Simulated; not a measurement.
An ordered 4-atom cell of NaLaS2 on the rocksalt lattice (R-3m), relaxed with r2SCAN in a PAW code. The symmetry is R-3m (No. 166, trigonal); conventional cell a = 4.225 Å, c = 19.847 Å, 25.56 Å³ an atom. Around Na lie 6 S at 3.00 Å; around La lie 6 S at 2.90 Å; around S lie 3 La at 2.90 Å and 3 Na at 3.00 Å.

The axes x, y and z are those of this cell:
```yaml
crystal:
  lattice:
    - [2.11236, 1.21957, 6.61551]
    - [-2.11236, 1.21957, 6.61551]
    - [0.00000, -2.43915, 6.61551]
  atoms:
    - { symbol: Na, position: [0.00000, 0.00000, 0.00000] }
    - { symbol: La, position: [0.50000, 0.50000, 0.50000] }
    - { symbol: S, position: [0.24557, 0.24557, 0.24557] }
    - { symbol: S, position: [0.75443, 0.75443, 0.75443] }
```

Unstrained: With PBE the valence top lies at Γ–S₀ (0.24 of the way from Γ) and the conduction bottom at F, 2.562 eV higher; the smallest vertical gap, at F, is 2.964 eV. The r2SCAN gap is indirect, 2.922 eV (Γ–S₀ (0.24 of the way from Γ) to F), below the direct gap of 3.335 eV at F. HSE06 gives an indirect gap of 3.383 eV, from Γ–S₀ (0.24 of the way from Γ) to F; the least direct gap is 3.853 eV at F. Meshes: PBE 8×8×8, r2SCAN 8×8×8, HSE06 6×6×6. Strains are changes of length per length. After each strain the atoms were relaxed again with r2SCAN in this cell and within any symmetry left, so distortions that break it or need a larger cell weren't tested; points keep the names that they have in the unstrained zone. These are computed values for a spin-unpolarised cell that may be hypothetical; none is a measurement.

Task: For epitaxial -5.0 % in the xy plane, how far does the free direction move, and what happens to the gap?

Result: The normal strain at zero normal stress is +4.13 %, 0.83 of the in-plane strain with the sign turned. PBE: the gap goes from 2.562 to 2.211 eV (-0.351 eV); the edges go from Γ–S₀ (0.24) → F to Γ → F. r2SCAN: the gap goes from 2.922 to 2.562 eV (-0.361 eV); the edges go from Γ–S₀ (0.24) → F to Γ → F. HSE06: the gap goes from 3.383 to 3.013 eV (-0.370 eV); the edges go from Γ–S₀ (0.24) → F to Γ → F.

Task: Estimate what uniaxial +2.5 % along x, other directions held does to the gap.

Result: PBE: the gap goes from 2.562 to 2.597 eV (+0.035 eV); the edges go from Γ–S₀ (0.24) → F to (-0.083, 0.078, -0.005) → F. r2SCAN: the gap goes from 2.922 to 2.955 eV (+0.033 eV); the edges go from Γ–S₀ (0.24) → F to (-0.083, 0.078, -0.005) → F. HSE06: the gap goes from 3.383 to 3.414 eV (+0.032 eV); the edges go from Γ–S₀ (0.24) → F to (-0.083, 0.078, -0.005) → F. The r2SCAN energy rises by 4.6 meV an atom.

Task: Apply isotropic +0.5 % on every length. How far does the gap move, against the unstrained cell?

Result: PBE: the gap goes from 2.562 to 2.595 eV (+0.033 eV). r2SCAN: the gap goes from 2.922 to 2.956 eV (+0.034 eV). HSE06: the gap goes from 3.383 to 3.418 eV (+0.035 eV). The r2SCAN energy rises by 0.8 meV an atom.

Task: Estimate what uniaxial -5.0 % along z, other directions held does to the gap.

Result: PBE: the gap goes from 2.562 to 2.424 eV (-0.138 eV); the edges go from Γ–S₀ (0.24) → F to Γ → F. r2SCAN: the gap goes from 2.922 to 2.775 eV (-0.148 eV); the edges go from Γ–S₀ (0.24) → F to Γ → F. HSE06: the gap goes from 3.383 to 3.218 eV (-0.165 eV); the edges go from Γ–S₀ (0.24) → F to Γ → F. The r2SCAN energy rises by 10.9 meV an atom.

Spin-orbit coupling is left out.

Where an edge lies off the special points, it is a point of the mesh or the k point where a search put PBE's edge or least direct gap, reused for the other functionals, whose own edges may lie a little apart.

Coordinates of k points refer to the reciprocal vectors of the primitive cell of the runs.

Wall-clock times with 4 atoms in the input: PBE single point (5 runs), 2.3 to 6.2 s each; r2SCAN single point (5 runs), 6.2 to 14 s each; HSE06 single point (5 runs), 2.9 to 4.1 min each. They ran on 4 threads of Arm Neoverse V1. Launch command: `dft run input.yaml --threads 4 --pin off --max-ram 4608MiB --backend cpu --events-out ev --progress --plain --runs-dir out`. The times give a sense of scale, and aren't a controlled comparison. The hosts were shared with other jobs. The program was a development build.
